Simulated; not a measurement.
A decomposition energy, worked out: Al4Ni3Pd

The calculation used an electronic-structure code, DFT PBE, scalar-relativistic, plane waves, PAW. Settings: cutoff 420 eV, Γ-centred meshes spaced at most about 0.3 Å⁻¹, and about 0.25 Å⁻¹ or finer for metals (2π included), Gaussian smearing. No spin polarisation.

Formation energies are uncorrected and refer to the elements' standard structures at the same level.

These are static total energies at zero pressure. A magnetic state wasn't ruled out in cells without spin, among them Al4Ni3Pd P4/mmm.

A trial structure of Al4Ni3Pd (reached from: Ni/Pd ordered on a cell of AlNi; relaxed: space group P4/mmm (No. 123), a = 4.144 Å, c = 5.946 Å) has a formation energy of -0.683 eV/atom. At its composition the lowest mixture among the elements and 17 reference phases computed alike (others may be missing) consists of these:

```
        phase             source  ΔE_f (eV/atom)
AlNi (P4/mmm)  Materials Project          -0.653
 AlPd (P2_13)  Materials Project          -0.901
```

Question: Write the balanced decomposition and find its energy per atom, per formula unit and per mole of formula units.

Answer: Balancing Al, Ni and Pd gives Al4Ni3Pd → 3 AlNi + AlPd. The left side holds 8 atoms, and the products take 6/8 (AlNi) and 2/8 (AlPd) of them. The mixture therefore lies at 6/8 × (-0.653) + 2/8 × (-0.901) = -0.715 eV/atom. The reaction energy is -0.715 − (-0.683) = -0.032 eV/atom. Times 8 atoms that is -0.256 eV per Al4Ni3Pd, and times 96.485 it is -25 kJ per mole of Al4Ni3Pd. Decomposition is downhill, so the trial structure is unstable against this mixture.
